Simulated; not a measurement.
**Th2TeN2: reading a single point**

```xyz
5
Lattice="0.0000 4.1916 0.0000 4.1916 0.0000 0.0000 2.0958 2.0958 -6.6461" Properties=species:S:1:pos:R:3 pbc="T T T"
Te    0.0000    0.0000    0.0000
Th    2.0958    2.0958   -2.1281
Th    4.1916    4.1916   -4.5180
N     2.0958    4.1916   -3.3230
N     4.1916    2.0958   -3.3230
```

Single point with PBE, spin-orbit coupling. Cutoff 420 eV, PAW datasets, 6×6×6 Γ-centred k mesh, cold filling (width 0.122 eV).

The state carries no moments; the state need not be the lowest.

- Electronic structure: The gap is 1.19 eV, direct at the points sampled.
- Formation energy: -1.74 eV an atom against the elements' usual phases (free molecules for gases, crystals otherwise, with no correction for O₂ or N₂), so it is bound against them; other compounds may still compete. Relaxing would lower it.
- Band edges: Within 0.7 eV of the edges, the states project mainly on Te p (52 %), N p (28 %) and Th f (13 %) below the gap and on Th d (54 %) and Th f (25 %) above it.
- Charges: Bader charges in e: Th +2.28, Te -1.20, N -1.68. In the mean Th gives up most and N takes most.
- Forces: The largest is on Th2 (and as large on other atoms): 1.95 eV/Å, components (0.00, 0.00, -1.95). It makes 60° with the line to a nearest neighbour, N4 at 2.41 Å.
- Stress: The pressure is -7.9 GPa (compression positive), so with the atoms held at these fractions the cell would first shrink; the forces are large, so a full relaxation may end otherwise. The principal stresses -8.6, -8.6, -6.4 GPa differ, so its shape would change too.

Origin: a known structure type with other elements, at an estimated volume, so it need not be a known compound. Caveats: atoms or cell far from equilibrium.

Time and hardware: the run behind this (5 atoms in its input) took 51 s of wall time on 2 threads (processor not recorded). The program was a development build.
